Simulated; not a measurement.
The calculation used DFT PBE, scalar-relativistic, plane waves, PAW. All cells share a 420 eV cutoff and Γ-centred k meshes spaced at most about 0.3 Å⁻¹ (about 0.25 or finer for metals, 2π included). No spin polarisation.

Temperature and zero-point effects are left out.

Problem. Which of these relaxed structures of Al4B3P is the lowest in energy?
1. Space group Cm (No. 8), monoclinic, a = 6.272 Å, b = 3.454 Å, c = 9.495 Å, β = 96.0°. Al on its first site has 2 B at 2.37 Å, 3 P at 2.53–2.57 Å, 1 B at 2.67 Å and 4 Al at 2.75–2.98 Å; Al on its second site has 3 B at 2.10–2.14 Å, 3 B at 2.32–2.35 Å and 1 Al at 2.58 Å; B on its first site has 2 B at 1.73–1.77 Å and 6 Al at 2.32–2.39 Å; around P lie 6 Al at 2.41–2.57 Å; 4 more sites not described.
2. Space group P-3m1 (No. 164), trigonal, a = 3.509 Å, c = 9.609 Å. Al on its first site has 3 B at 2.51 Å, 3 P at 2.57 Å and 3 Al at 2.86 Å; Al on its second site has 3 B at 2.09 Å, 3 B at 2.36 Å and 3 Al at 2.86 Å; B on a site of symmetry -3m is surrounded by 2 B at 1.74 Å and 6 Al at 2.36 Å; P is surrounded by 6 Al at 2.57 Å; 1 more site not described.

Solution. 1. The other, cell 2, lies 68 meV/atom higher. Counting B or P atoms around Al (for each partner element, those within 1.25 times its shortest distance or 1.15 times the sum of covalent radii, where it is the nearest in units of that sum or under 1.3; a slash parts the counts of unlike sites): cell 1 has Al 5/6; cell 2 has Al 6. Cell 1 and cell 2 both hold B–B units of three or more atoms. Origin: cell 1, invented, then shaken at random and relaxed again; cell 2, invented. The lowest form computed isn't among them: it has space group P-3m1 (No. 164), 11.9 Å³/atom and lies 30 meV/atom below the best shown. Even the lowest of the cells shown lies +0.06 eV/atom against the elements.

Cells relaxed within their symmetry can be saddle points. Some structure types and database cells were kept out of the candidates from the start, so a known form may be missing.
